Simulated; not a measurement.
Computed with DFT PBE, scalar-relativistic, plane waves, PAW. All cells share a 420 eV cutoff and Γ-centred k meshes spaced at most about 0.3 Å⁻¹ (about 0.25 or finer for metals, 2π included). No spin polarisation.

Each guess is relaxed in cell and atoms at zero pressure, on a coarse mesh first where it starts far from rest and then on a converged one. The steps can't lower the symmetry of the start, but it can rise. Energies are static (0 K, no zero-point motion).

Two unrelaxed guesses for Si₂Sn₃:

A.

```xyz
10
Lattice="3.0391 0.0000 0.0000 -1.5195 2.6319 0.0000 0.0000 0.0000 28.6562" Properties=species:S:1:pos:R:3 pbc="T T T"
Si    0.0000    1.7546   25.7906
Si    0.0000    1.7546    2.8656
Si    0.0000    1.7546   14.3281
Si    1.5196    0.8773    0.0000
Sn    0.0000    1.7546   20.0593
Sn    0.0000    1.7546    8.5969
Sn    1.5196    0.8773   22.9250
Sn    1.5196    0.8773    5.7312
Sn    1.5196    0.8773   11.4625
Sn    1.5196    0.8773   17.1937
```

B.

```xyz
5
Lattice="3.0433 0.0000 0.0000 -1.5216 2.6355 0.0000 0.0000 0.0000 14.2890" Properties=species:S:1:pos:R:3 pbc="T T T"
Si    0.0000    0.0000    8.5734
Si    0.0000    0.0000    5.7156
Sn    0.0000    0.0000   11.4312
Sn    0.0000    0.0000    0.0000
Sn    0.0000    0.0000    2.8578
```

Task: Which guess leads to the lower structure, and by how much?

Result: A ends lower, by 105 meV/atom. A: P-6m2 at 22.9 Å³/atom → P-6m2 at 24.0 Å³/atom; B: P6/mmm at 22.9 Å³/atom → P6/mmm at 23.8 Å³/atom. Counting Si atoms around Sn (those within 1.25 times the shortest such distance or 1.15 times the sum of covalent radii, 1.27 where that leaves under three; a plus sign parts nearer from farther groups; the shortest distance is added where it exceeds 1.18 times the sum of covalent radii; a slash parts the counts of unlike sites), the end of A has Sn 2 from 4.4 Å/3/3+1 from 3.0 Å and the end of B has Sn 1/2+12 from 5.9 Å. End of A. Conventional cell: a = 3.632 Å, c = 21.002 Å. Around Si on a site of symmetry 3m lie 3 Si at 2.51 Å, 1 Si at 2.77 Å and 3 Sn at 2.99 Å; around Si on a site of symmetry -6m2 lie 6 Sn at 2.76 Å; around Sn on its first site lie 6 Sn at 3.30–3.36 Å and 6 Sn at 3.63 Å; 3 more sites not described. End of B. Conventional cell: a = 3.109 Å, c = 14.186 Å. Around Si lie 1 Si at 2.39 Å, 1 Sn at 2.76 Å and 6 Si at 3.11 Å; Sn on a site of symmetry 6mm is surrounded by 1 Si at 2.76 Å and 7 Sn at 3.11–3.14 Å; Sn on a site of symmetry 6/mmm is surrounded by 8 Sn at 3.11–3.14 Å.

Ends held by symmetry can be saddle points. Neither end is the lowest form computed: that has Si and Sn ordered on diamond sites, space group R-3m (No. 166) and lies 121 meV/atom below the better end. Even the lowest of the cells shown lies +0.28 eV/atom against the elements. Some candidate types were left out of the draw beforehand, so a known form may be missing.
